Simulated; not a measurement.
# CuCl: response to strain

CuCl is deformed so: x and y strained by +3 %, z held. What stress and forces result, by LAPW, PAW and all-electron datasets made for the crystal?

Method: DFT PBE, scalar-relativistic.

1 further run of the same task is left out (it didn't finish).

### 1 The structure to begin with

Symmetry: F-43m, No. 216, cubic system. Conventional cell: a = 5.424 Å, b = 5.424 Å, c = 5.424 Å, α = 90.00°, β = 90.00°, γ = 90.00°. Cu (site symmetry -43m) is surrounded by 4 Cl at 2.35 Å. Cl (site symmetry -43m) is surrounded by 4 Cu at 2.35 Å.

Coordinates:

```cif
data_structure
_symmetry_space_group_name_H-M 'P 1'
_symmetry_Int_Tables_number 1
_cell_length_a 3.8355
_cell_length_b 3.8355
_cell_length_c 3.8355
_cell_angle_alpha 60.000
_cell_angle_beta 60.000
_cell_angle_gamma 60.000
_cell_volume 39.90
loop_
_atom_site_label
_atom_site_type_symbol
_atom_site_fract_x
_atom_site_fract_y
_atom_site_fract_z
_atom_site_occupancy
Cu1 Cu 0.00000 0.00000 0.00000 1
Cl1 Cl 0.25000 0.25000 0.25000 1
```

Atoms are numbered in the order of the input: Cu1, Cl2.

### 2 The deformed structure

Space group F-43m before, I-4m2 after.

### 3 Full-potential LAPW

The input, input.yaml:

```yaml
crystal:
  lattice:
    - [0.0, 2.7934531292, 2.7120904167]
    - [2.7934531292, 0.0, 2.7120904167]
    - [2.7934531292, 2.7934531292, 0.0]
  atoms:
    - { symbol: Cu, position: [0.0, 0.0, 0.0] }
    - { symbol: Cl, position: [0.25, 0.25, 0.25] }
kpoints:
  mp_grid: { grid: [12, 12, 12] }
scf:
  occupations: { method: fermi_dirac, width: 0.05 }
hamiltonian:
  xc: pbe
  pseudopotentials: { kind: all_electron, lapw: { basis_error: 0.001 } }
output:
  forces: true
  stress: true
  eigenvalues: true
```

Run with:

```bash
> dft run input.yaml --threads 1 --pin off --max-ram 2048MiB --backend cpu --events-out ev --progress --plain --runs-dir out
```

### 4 PAW on the default files

input.yaml: that of step 3 with these lines changed.

```diff
@@ -14,3 +14,3 @@
   xc: pbe
-  pseudopotentials: { kind: all_electron, lapw: { basis_error: 0.001 } }
+  pseudopotentials: { kind: paw }
 output:
@@ -19 +19,2 @@
   eigenvalues: true
+  efg: { contact_densities: true }
```

### 5 All-electron PAW on datasets made for the crystal

input.yaml: that of step 4 with these lines changed.

```diff
@@ -14,3 +14,3 @@
   xc: pbe
-  pseudopotentials: { kind: paw }
+  pseudopotentials: { kind: all_electron, datasets: crystal }
 output:
```

(Steps that only read results are left out.)

**Question.** What will these runs give? Wanted: pressure; largest shear or deviatoric stress.

The runs gave:

| quantity | value |
| --- | --- |
| pressure | LAPW -2.46, PAW -2.49, crystal datasets -2.46 GPa |
| largest shear or deviatoric stress (LAPW) | 0.28 GPa |

In words: The largest part of the stress beyond the pressure is 0.28 GPa in size, in the zz component; the atoms are carried along and not relaxed. No run of the undeformed cell stands beside it, so the pressure holds what the given cell had before the change. PAW: stress within 0.03 GPa of LAPW. Crystal datasets: stress within 0.01 GPa of LAPW.

Cost: 3 timed runs behind this (inputs of 2 atoms) took 6.8 to 34 s of wall time each, on one thread (processor not recorded). The program was a development build.
